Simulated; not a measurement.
The calculation used an electronic-structure code, DFT PBE, scalar-relativistic, plane waves, PAW. Settings: cutoff 420 eV, Γ-centred meshes spaced at most about 0.3 Å⁻¹, and about 0.25 Å⁻¹ or finer for metals (2π included), Gaussian smearing. No spin polarisation.

All energies are static (0 K, no zero-point motion).

Two relaxed structures of GeW:

A.

```xyz
8
Lattice="6.0386 0.0000 0.0000 0.0000 3.2819 0.0000 0.0000 0.0000 6.6213" Properties=species:S:1:pos:R:3 pbc="T T T"
Ge    5.0187    2.4614    3.7267
Ge    1.0199    0.8205    2.8946
Ge    4.0392    0.8205    0.4160
Ge    1.9994    2.4614    6.2052
W     6.0010    2.4614    1.1323
W     0.0376    0.8205    5.4890
W     3.0569    0.8205    4.4430
W     2.9817    2.4614    2.1783
```

B.

```xyz
8
Lattice="3.2419 0.0000 0.0000 0.0000 3.2419 0.0000 0.0000 0.0000 12.9278" Properties=species:S:1:pos:R:3 pbc="T T T"
Ge    1.6210    0.0000    9.2165
Ge    0.0000    1.6210    7.4463
Ge    0.0000    1.6210    3.7114
Ge    1.6210    0.0000    5.4815
W     1.6210    0.0000   12.1379
W     0.0000    1.6210    0.7899
W     0.0000    1.6210   10.6132
W     1.6210    0.0000    2.3146
```

Problem. Which form is favoured at zero pressure, and by what margin per atom?

Solution. A is lower, by 75 meV/atom. A has the MnP type, space group Pnma (No. 62), 16.4 Å³/atom and no gap on its mesh; B has space group P4/nmm (No. 129), 17.0 Å³/atom and no gap. Counting Ge atoms around W (those within 1.25 times the shortest such distance or 1.15 times the sum of covalent radii, 1.27 where that leaves under three; a plus sign parts nearer from farther groups; a slash parts the counts of unlike sites), A has W 6 and B has W 1/4+1. The denser one is the lower, and pressure would at first widen the difference. Even the lower one lies +0.13 eV/atom against the reference forms of the elements (uncorrected), so neither is stable at this level. In A, Ge has 6 W at 2.56–2.77 Å and 2 Ge at 2.75 Å; W is surrounded by 6 Ge at 2.56–2.77 Å, 2 W at 2.80 Å and 4 W at 3.20–3.28 Å. In B, around Ge on its first site lie 4 W at 2.68 Å, 4 Ge at 2.90 Å, 1 W at 2.92 Å, 4 Ge at 3.24 Å and 1 Ge at 3.73 Å; Ge on its second site is surrounded by 8 Ge at 2.90–3.02 Å, 1 W at 3.17 Å, 4 Ge at 3.24 Å and 1 Ge at 3.73 Å; around W on its first site lie 8 W at 2.75–2.78 Å, 1 Ge at 2.92 Å and 5 W at 3.10–3.24 Å; 1 more site not described. Both come from invented guesses. The lowest form computed isn't among them: it has Ge and W ordered on bcc sites, space group P4/nmm (No. 129), 15.5 Å³/atom and lies 66 meV/atom below the best shown.

Spin–orbit coupling, which can matter for W, is left out. Cells relaxed within their symmetry can be saddle points. Some candidate types were left out of the draw beforehand, so a known form may be missing.
